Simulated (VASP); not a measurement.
# LiF in VASP: further runs

Aim: see how the results for LiF move with the level of theory and the settings. Levels: PBE, HSE06. Tasks: work function.

All numbers are computed with VASP 6.6.1; they aren't measurements. Logs are shortened: lines on timing, memory, paths and dates and some standing lists are left out, and cuts for length are marked.

**1. The slab as given**

The cell holds a slab with vacuum, 12 atoms: a = 2.867 Å, b = 2.867 Å, c = 24.135 Å, α = 90.00°, β = 90.00°, γ = 90.00°.

The cell was built by a generator and needn't be a form met in nature.

**2. Work function, PBE**

Contents of INCAR:

```
SYSTEM = LiF
PREC     = Accurate       ! precision mode
ENCUT    = 520            ! plane-wave cutoff, eV
EDIFF    = 1E-6           ! SCF threshold, eV
ISMEAR   = 0              ! smearing method
SIGMA    = 0.03           ! smearing width, eV
LREAL    = .False.        ! projectors in reciprocal space
LASPH    = .True.         ! aspherical terms in the spheres
NELM     = 80             ! most SCF steps
ALGO     = Normal         ! electronic algorithm
ISIF     = 2              ! what is computed and relaxed
LWAVE    = .False.        ! write WAVECAR
LCHARG   = .True.         ! write CHGCAR
LDIPOL   = .True.       
IDIPOL   = 3            
DIPOL    = 0.5 0.5 0.500
GGA      = PE             ! functional
LVHAR    = .True.       
LVACPOTAV= .True.       
KPAR     = 8
```

Contents of KPOINTS:

```
Automatic mesh
0
Gamma
  9 9 1
  0 0 0
```

Contents of POSCAR:

```
LiF                                     
1.0
    2.8666675000      0.0000000000      0.0000000000
    0.0000000000      2.8666675000      0.0000000000
    0.0000000000      0.0000000000     24.1352000000
  Li              F             
     6     6
Direct
     1.0000000000000000    0.0000000000000000    0.2914015122037627
     0.5000000000000000    0.5000000000000000    0.3733086047441293
     1.0000000000000000    1.0000000000000000    0.4580260910441164
     0.5000000000000000    0.5000000000000000    0.5419739089558836
     1.0000000000000000    1.0000000000000000    0.6266913952558709
     0.5000000000000000    0.5000000000000000    0.7085984877962375
     0.5000000000000000    0.5000000000000000    0.2886129847067593
     1.0000000000000000    0.0000000000000000    0.3738075726648440
     0.5000000000000000    0.5000000000000000    0.4578871951344471
     0.0000000000000000    0.0000000000000000    0.5421128048655527
     0.5000000000000000    0.5000000000000000    0.6261924273351559
     0.0000000000000000    0.0000000000000000    0.7113870152932408
```

Potentials or basis: VASP PAW PBE potentials, release 64 (Li_sv, F).

Launch:

```
cat potpaw_PBE.64/Li_sv/POTCAR potpaw_PBE.64/F/POTCAR > POTCAR
mpirun -np 8 vasp_std > vasp.out
```

OUTCAR:

```text
SYSTEM = LiF
   PREC = Accurate
   ENCUT = 520
   EDIFF = 1E-6
   ISMEAR = 0
   LREAL = .False.
   LASPH = .True.
   NELM = 80
   ISIF = 2
   GGA = PE

 ion  position               nearest neighbor table
   1  0.000  0.000  0.291-   8 1.99   7 2.03   7 2.03   7 2.03   7 2.03
   2  0.500  0.500  0.373-   8 2.03   8 2.03   8 2.03   8 2.03   9 2.04   7 2.04
   3  0.000  0.000  0.458-   9 2.03   9 2.03   9 2.03   9 2.03  10 2.03   8 2.03
   4  0.500  0.500  0.542-  10 2.03  10 2.03  10 2.03  10 2.03   9 2.03  11 2.03
   5  0.000  0.000  0.627-  11 2.03  11 2.03  11 2.03  11 2.03  10 2.04  12 2.04
   6  0.500  0.500  0.709-  11 1.99  12 2.03  12 2.03  12 2.03  12 2.03
   7  0.500  0.500  0.289-   1 2.03   1 2.03   1 2.03   1 2.03   2 2.04
   8  0.000  0.000  0.374-   1 1.99   2 2.03   2 2.03   2 2.03   2 2.03   3 2.03
   9  0.500  0.500  0.458-   3 2.03   3 2.03   3 2.03   3 2.03   4 2.03   2 2.04
  10  0.000  0.000  0.542-   4 2.03   4 2.03   4 2.03   4 2.03   3 2.03   5 2.04
  11  0.500  0.500  0.626-   6 1.99   5 2.03   5 2.03   5 2.03   5 2.03   4 2.03
  12  0.000  0.000  0.711-   6 2.03   6 2.03   6 2.03   6 2.03   5 2.04

  LATTYP: Found a simple tetragonal cell.
 ALAT       =     2.8666675000
 C/A-ratio  =     8.4192533665

  Lattice vectors:

 A1 = (   2.8666675000,   0.0000000000,   0.0000000000)
 A2 = (   0.0000000000,   2.8666675000,   0.0000000000)
 A3 = (   0.0000000000,   0.0000000000,  24.1352000000)

Analysis of symmetry for initial positions (statically):
=====================================================================
 Subroutine PRICEL returns:
 Original cell was already a primitive cell.

 Routine SETGRP: Setting up the symmetry group for a
 simple tetragonal supercell.

 Subroutine GETGRP returns: Found 16 space group operations
 (whereof  8 operations were pure point group operations)
 out of a pool of 16 trial point group operations.

The static configuration has the point symmetry C_4v.
 The point group associated with its full space group is D_4h.

Analysis of symmetry for dynamics (positions and initial velocities):
=====================================================================
 Subroutine PRICEL returns:
 Original cell was already a primitive cell.

 Routine SETGRP: Setting up the symmetry group for a
 simple tetragonal supercell.

 Subroutine GETGRP returns: Found 16 space group operations
 (whereof  8 operations were pure point group operations)
 out of a pool of 16 trial point group operations.

The dynamic configuration has the point symmetry C_4v.
 The point group associated with its full space group is D_4h.

 Subroutine INISYM returns: Found 16 space group operations
[... 129 lines left out ...]
  Fermi-wavevector in a.u.,A,eV,Ry     =   1.098981  2.076772 16.432553  1.207759
  Thomas-Fermi vector in A             =   2.235367
   LORBIT       =      0    0 simple, 1 ext, 2 COOP (PROOUT), +10 PAW based schemes
   GGA     = PE    functional components
   LHFCALC =     F    Hartree Fock is set to
   AEXX    =    0.0000 exact exchange contribution
   IVDW    =     0    specifies the selected vdW correction
   LEPSILON=     F    determine dielectric tensor
   LRPA    =     F    only Hartree local field effects (RPA)
 non-spin polarized calculation
 Gauss-broadening in eV      SIGMA  =   0.03
  energy-cutoff  :      520.00
  volume of cell :      198.34
 maximum number of plane-waves:      5393
 NGX is ok and might be reduce to    24
   NGX = 11   NGY = 11   NGZ = 89

 dipolmoment           0.000000      0.000000     -0.000000 electrons x Angstroem

 number of electron      59.9999945 magnetization

 dipolmoment           0.000000      0.000000      0.000000 electrons x Angstroem

 Free energy of the ion-electron system (eV)
  ---------------------------------------------------
  ext. energy  EPLUGINS =         0.00000000
  ---------------------------------------------------
  free energy    TOTEN  =       -57.54458555 eV

  energy without entropy =      -57.54458555  energy(sigma->0) =      -57.54458555

 E-fermi :  -4.1427     XC(G=0):  -5.4682

 val. band max:       -4.3107333902   @ k =   0.4444   0.0000   0.0000
 cond. band min:       2.5328186519   @ k =   0.0000   0.0000   0.0000
 fundamental gap:      6.8435520421
 Fermi energy:        -4.1426731020

 k-point     1 :       0.0000    0.0000    0.0000
  band No.  band energies     occupation
      1     -45.5305      2.00000
      2     -45.5304      2.00000
      3     -45.4337      2.00000
      4     -45.4205      2.00000
      5     -45.4004      2.00000
      6     -45.3798      2.00000
[... 589 lines left out ...]
     36      10.1516      0.00000
     37      10.1794      0.00000

------------------------ aborting loop because EDIFF is reached ----------------------------------------

  FORCE on cell =-STRESS in cart. coord.  units (eV):
  Direction    XX          YY          ZZ          XY          YZ          ZX
  --------------------------------------------------------------------------------------
  -------------------------------------------------------------------------------------
  Total       -1.3539002     -1.3539002     -0.1104863      0.0000000      0.0000000      0.0000000
  in kB      -10.9368358    -10.9368358     -0.8925105      0.0000000      0.0000000      0.0000000
  external PRESSURE =      -7.5887274 kB  Pullay stress =       0.0000000 kB

 VOLUME and BASIS-vectors are now :
 -----------------------------------------------------------------------------
  energy-cutoff  :      520.00
  volume of cell :      198.34
      direct lattice vectors                 reciprocal lattice vectors
     2.866667500  0.000000000  0.000000000     0.348837108  0.000000000  0.000000000
     0.000000000  2.866667500  0.000000000     0.000000000  0.348837108  0.000000000
     0.000000000  0.000000000 24.135200000     0.000000000  0.000000000  0.041433259

 POSITION                                       TOTAL-FORCE (eV/Angst)
 -----------------------------------------------------------------------------------
      0.00000      0.00000      7.03303         0.000000      0.000000     -0.009299
      1.43333      1.43333      9.00988        -0.000000      0.000000     -0.001750
      0.00000      0.00000     11.05455         0.000000     -0.000000     -0.008397
      1.43333      1.43333     13.08065         0.000000      0.000000      0.008397
      0.00000      0.00000     15.12532         0.000000     -0.000000      0.001750
      1.43333      1.43333     17.10217         0.000000      0.000000      0.009299
      1.43333      1.43333      6.96573        -0.000000     -0.000000     -0.007179
      0.00000      0.00000      9.02192         0.000000      0.000000     -0.002569
      1.43333      1.43333     11.05120         0.000000     -0.000000     -0.001334
      0.00000      0.00000     13.08400         0.000000      0.000000      0.001334
      1.43333      1.43333     15.11328         0.000000      0.000000      0.002569
      0.00000      0.00000     17.16947         0.000000      0.000000      0.007179
 -----------------------------------------------------------------------------------
    total drift:                                0.000000     -0.000000      0.000000

  FREE ENERGIE OF THE ION-ELECTRON SYSTEM (eV)
  ---------------------------------------------------
  free  energy   TOTEN  =       -57.5445855455 eV

  energy  without entropy=      -57.5445855455  energy(sigma->0) =      -57.54458555

 vacuum level on the upper side and lower side of the slab         3.354         3.354
```

OSZICAR:

```text
N       E                     dE             d eps       ncg     rms          rms(c)
DAV:   1     0.657010470556E+03    0.65701E+03   -0.30782E+04  1190   0.166E+03
DAV:   2     0.128100603889E+02   -0.64420E+03   -0.62666E+03  1320   0.464E+02
DAV:   3    -0.486684602521E+02   -0.61479E+02   -0.61268E+02  1389   0.142E+02
[... 15 lines left out ...]
DAV:  19    -0.575445478921E+02   -0.44199E-04   -0.11613E-05  1426   0.253E-02    0.233E-03
DAV:  20    -0.575445680519E+02   -0.20160E-04   -0.12004E-06   921   0.657E-03    0.229E-03
DAV:  21    -0.575445825862E+02   -0.14534E-04   -0.99575E-07   880   0.590E-03    0.769E-04
DAV:  22    -0.575445845908E+02   -0.20046E-05   -0.23308E-07   928   0.307E-03    0.187E-04
DAV:  23    -0.575445855455E+02   -0.95466E-06   -0.69644E-08   805   0.172E-03
   1 F= -.57544586E+02 E0= -.57544586E+02  d E =-.392058E-16
```

stdout:

```text
POSCAR found type information on POSCAR LiF
 POSCAR found :  2 types and      12 ions
 scaLAPACK will be used
 -----------------------------------------------------------------------------
|                                                                             |
[... 34 lines left out ...]
|     field-free region was found. Please increase the size of  your cell     |
|     in the dimension of the dipole correction to obtain accurate            |
|     workfunction values.                                                    |
|                                                                             |
 -----------------------------------------------------------------------------
```

Wall time 35 s (8 MPI ranks of Intel Xeon Platinum 8488C (Sapphire Rapids), shared host); peak memory 0.35 GiB.

What came out:

| Quantity | Value |
| --- | --- |
| Free energy | -57.5446 eV |
| Largest force | 0.009 eV/Å |
| Band gap on the k mesh | 6.84 eV, indirect (least direct gap 6.96 eV) |
| Ionisation potential of the upper face | 7.66 eV |

Forces on the atoms (eV/Å):
```
Li   0.000  0.000 -0.009
Li   0.000  0.000 -0.002
Li   0.000  0.000 -0.008
Li   0.000  0.000  0.008
Li   0.000  0.000  0.002
Li   0.000  0.000  0.009
F    0.000  0.000 -0.007
F    0.000  0.000 -0.003
F    0.000  0.000 -0.001
F    0.000  0.000  0.001
F    0.000  0.000  0.003
F    0.000  0.000  0.007
```

Levels at points of the mesh, in eV from the valence-band top:
```
           k point  band 26  band 27  band 28  band 29  band 30  band 31  band 32  band 33  band 34  band 35
(0.00, 0.00, 0.00)    -0.22    -0.15    -0.15    -0.11    -0.11     6.84     6.90     8.12     9.05     9.13
```

Caveat: the cutoff is under 1.25 times the usual one of these potentials, so pressure, stress and relaxed cells hold a basis-set (Pulay) error.

[end of part 1 of 3]
